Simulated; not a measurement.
Consider a crystal of Si₂Sn in space group P-3m1 (No. 164), with Si on 2d and 2c; Sn on 2d. The guess for Si₂Sn was proposed by analogy with related compounds.

Theory: DFT PBE, scalar-relativistic, plane waves, PAW. Cutoff 420 eV, Γ-centred mesh, Gaussian smearing, no spin polarisation.

Energies over the elements count from the elements' standard structures at the same level, with no fitted energy shifts. The references include grey tin.

Question: Give the relaxed lattice parameters and positions.

Answer:

Space group P-3m1 (No. 164). a = 4.030 Å, b = 4.030 Å, c = 10.524 Å, α = 90.00°, β = 90.00°, γ = 120.00°
| atom | site | symmetry | x | y | z |
| --- | --- | --- | --- | --- | --- |
| Si | 2d | 3m. | 0.6667 | 0.3333 | 0.1790 |
| Si | 2c | 3m. | 0.0000 | 0.0000 | 0.1128 |
| Sn | 2d | 3m. | 0.3333 | 0.6667 | 0.5714 |

Si on its first site has 3 Si at 2.43 Å and 1 Sn at 2.63 Å; Si on its second site has 4 Si at 2.37–2.43 Å; Sn has 1 Si at 2.63 Å and 3 Sn at 2.77 Å. Another local minimum with the same sites may exist.

Question: Where does its energy lie, and is it a metal?

Answer: The formation energy is +0.20 eV/atom and the gap on the 12×12×4 mesh of the 6-atom cell is 0 eV (a metal). It can't be a ground state, since the elements alone are lower.

The last run used Gaussian smearing of 0.10 eV. A later test with randomly moved atoms came back to the same energy, though modes that don't fit the test's cell weren't probed. Another cell of the same search, in Imma, lies 74 meV/atom lower, so this cell isn't the stable form at this level.

Timing: 3 of the runs behind this (PBE cell relaxation; inputs of 6 atoms) needed 11 s to 2.6 min of wall time each, on one thread of Intel Xeon Platinum 8488C (Sapphire Rapids). Launch command: `dft run input.yaml --threads 1 --pin off --max-ram 2560MiB --backend cpu --events-out ev --progress --plain --runs-dir out`. The hosts were shared, so the times are rough. The program was a development build.
